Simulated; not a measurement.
## A relaxed cell of Ca$_{2}$O against its rivals

Atoms and cell were relaxed at zero pressure (3.0 % in volume from the start). The relaxed cell:

```
Ca O
1.0
     0.00000    2.99608    2.99608
     2.99608    0.00000    2.99608
     2.99608    2.99608    0.00000
Ca O
2 1
Direct
  0.25000 0.25000 0.25000
  0.75000 0.75000 0.75000
  0.00000 0.00000 0.00000
```

Space group Fm-3m (No. 225); conventional cell a = 5.992 Å, b = 5.992 Å, c = 5.992 Å, α = 90.00°, β = 90.00°, γ = 90.00°.

Computed with plane-wave PAW DFT: r2SCAN, 500 eV cutoff, 10×10×10 Γ-centred mesh, fermi-dirac occupations of width 0.100 eV. Spin: none; no U, no spin-orbit coupling.

Problem. What is its formation energy?

Solution. -1.376 eV an atom at 0 K against the elements' lowest computed crystals and the free molecules of gases, with no empirical correction.

Problem. Does it lie on the convex hull?

Solution. Among the phases that we computed and relaxed alike, the lowest mixture with other formulas is 33 % Ca + 67 % CaO (shares of atoms). The cell lies 770 meV an atom above it, so it would gain by splitting into them.

The start was: a known structure type with other elements put in, at an estimated volume. An invented cell need not be a known compound.

Caveats: differences under 20 meV an atom lie within the error of meshes and cutoff; the relaxation keeps the start's symmetry, so a distorted cell may lie lower.

The run behind this (3 atoms in its input) took 22 s (wall time) on 2 threads of Arm Neoverse V2. Command: `dft run input.yaml --threads 2 --pin off --max-ram 3584MiB --backend cpu --events-out ev --progress --plain --runs-dir out`. The host was shared, and the program was a development build.
